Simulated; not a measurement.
Stability checks on a candidate for AlH3

The cell was found from a structure generator's guess, not taken from experiment.

Method: DFT PBE, scalar-relativistic, plane waves, PAW. Settings of the last relaxation (8-atom cell): 420 eV, 6×6×8 k points, Gaussian smearing of 0.02 eV, no spin polarisation.

```
CELL_PARAMETERS angstrom
4.71968 0.00000 0.00000
0.00000 4.71968 0.00000
0.00000 0.00000 3.43083
ATOMIC_POSITIONS crystal
Al 0.00000 0.00000 0.00000
Al 0.50000 0.50000 0.00000
H 0.68897 0.18897 0.00000
H 0.81103 0.68897 0.00000
H 0.00000 0.00000 0.50000
H 0.31103 0.81103 0.00000
H 0.18897 0.31103 0.00000
H 0.50000 0.50000 0.50000
```

The zero of energy is the elements' standard structures at the same level (H₂ as a molecule); no fitted shifts are applied.

Question: These tests were run: energy against the elements; phonons on a 2×2×2 q mesh; elastic tensor. What do they show?

Answer:

| test | result |
| --- | --- |
| energy against the elements | +0.008 eV/atom |
| phonons on a 2×2×2 q mesh | imaginary modes down to 244i cm⁻¹ |
| elastic tensor | least eigenvalue 32 GPa |

It fails one test: phonons on a 2×2×2 q mesh. So it isn't even a local minimum. Undecided: energy against the elements (too near zero for this accuracy).

With hydrogen, zero-point motion can shift formation energies by some tens of meV/atom. The run for the phonons used a 6×6×8 k mesh. The run for the elastic tensor used a 6×6×8 k mesh.

Wall times, where recorded: PBE single point (8 atoms), 4.9 s; PBE cell relaxation (3 runs, 8 atoms), 5.1 to 51 s each; PBE elastic-constant run (8 atoms), 2.5 min; PBE phonon run, 5.5 min. They ran on one thread of Intel Xeon Platinum 8259CL (Skylake/Cascade Lake). The times give a sense of scale, and aren't a controlled comparison. The hosts were shared, and the program was a development build.
